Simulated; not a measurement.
Ga₂SiS under compression: one row to predict

The structure comes from a generated guess, relaxed at this level; another structure or a mixture of phases may lie lower.

All numbers below come from an electronic-structure code, DFT PBE, scalar-relativistic, plane waves, PAW. Plane waves to 420 eV, a 10×10×8 mesh through Γ for the 4-atom cell and 0.02 eV Gaussian smearing; no spin polarisation.

```xyz
4
Lattice="4.0749 0.0000 0.0000 0.0000 4.0749 0.0000 0.0000 0.0000 5.3936" Properties=species:S:1:pos:R:3 pbc="T T T"
Ga    0.0000    2.0374    1.2431
Ga    2.0374    0.0000    4.1504
Si    0.0000    0.0000    0.0000
S     2.0374    2.0374    2.6968
```

The cell was set to several volumes, with shape and atoms relaxed at each where symmetry leaves them free. Pressure is positive in compression, and energies count from the lowest row.

| row | V (Å³/atom) | P (GPa) | ΔE (meV/atom) | gap on mesh (eV) |
| --- | --- | --- | --- | --- |
| 1 | 19.703 | 9.95 | 74.5 | 0.32 |
| 2 | 20.374 | 6.83 | 39.5 | 0.36 |
| 3 | 21.046 | ? | ? | ? |
| 4 | 21.718 | 1.93 | 3.9 | 0.35 |
| 5 | 22.389 | 0.00 | 0.0 | 0.35 |
| 6 | 23.061 | -1.63 | 3.5 | 0.35 |
| 7 | 23.733 | -3.00 | 13.3 | 0.34 |
| 8 | 24.628 | -4.52 | 34.5 | 0.26 |

**Question.** Find B = −V·ΔP/ΔV from rows 4 and 6 and from rows 1 and 2, and from the two its slope B′ and its value B0 at zero pressure.

**Answer.** Rows 4 and 6 give −(21.718 + 23.061)/2 × (-1.63 − (1.93))/(23.061 − 21.718) = 59.3 GPa at a mean pressure of 0.15 GPa. Rows 1 and 2 give −(19.703 + 20.374)/2 × (6.83 − (9.95))/(20.374 − 19.703) = 93.2 GPa at a mean pressure of 8.39 GPa. So B′ = (93.2 − 59.3)/(8.39 − (0.15)) = 4.11 and B0 = 59.3 − 4.11 × (0.15) = 58.7 GPa. A third-order Birch–Murnaghan fit to all the energies gives B0 = 58.7 GPa and B′ = 4.4.

**Question.** Estimate the pressure and energy of row 3.

**Answer.** From row 5, V0 = 22.389 × (1 + (0.00)/58.7) = 22.389 Å³/atom. Murnaghan's form P = (B0/B′)·[(V0/V)^B′ − 1] gives (58.7/4.11) × [(22.389/21.046)^4.11 − 1] = 4.13 GPa; the computed pressure is 4.19 GPa, so the estimate is off by -0.06 GPa. The work of compression from row 4, with the mean of the two pressures, gives ΔE = 3.9 + (4.13 + 1.93)/2 × (21.718 − 21.046)/160.2 × 1000 = 16.6 meV/atom (1 eV/Å³ = 160.2 GPa); the computed value is 16.6 meV/atom.

**Question.** Fit the gap against pressure through the other rows and estimate it at the computed pressure of row 3.

**Answer.** Over the 7 rows the mean pressure is 1.3657 GPa and the mean gap is 0.333 eV. The sums of products of deviations are S_xx = 168.4 and S_xy = 0.3705, so the slope is 0.3705/168.4 = 0.0022 (r = 0.34, rms misfit 0.03 eV). At 4.19 GPa the line gives 0.333 + (0.0022) × (4.19 − 1.3657) = 0.34 eV. The computed value is 0.35 eV, so the line is off by -0.01 eV, less than the largest miss among the fitted rows (0.06 eV). The rows follow a line poorly: the gap bends, or the lowest transition changes along the series.

Kohn–Sham gaps at this level usually fall short of measured ones. Small gaps are read on the mesh alone, and bands can cross between its points. All volumes keep the k mesh of the relaxed cell. A later test with randomly moved atoms came back to the same energy, though modes that don't fit the test's cell weren't probed.

Wall times with 4 atoms in the input, where recorded: PBE cell relaxation (2 runs), 13 to 93 s each; PBE fixed-volume relaxation (7 runs), 67 to 84 s each. They ran on one thread of Arm Neoverse V2. Launch command: `dft run input.yaml --threads 1 --pin off --max-ram 2560MiB --backend cpu --events-out ev --progress --plain --runs-dir out`. This isn't a like-for-like benchmark. The hosts were shared, so the times are rough. The program was a development build.
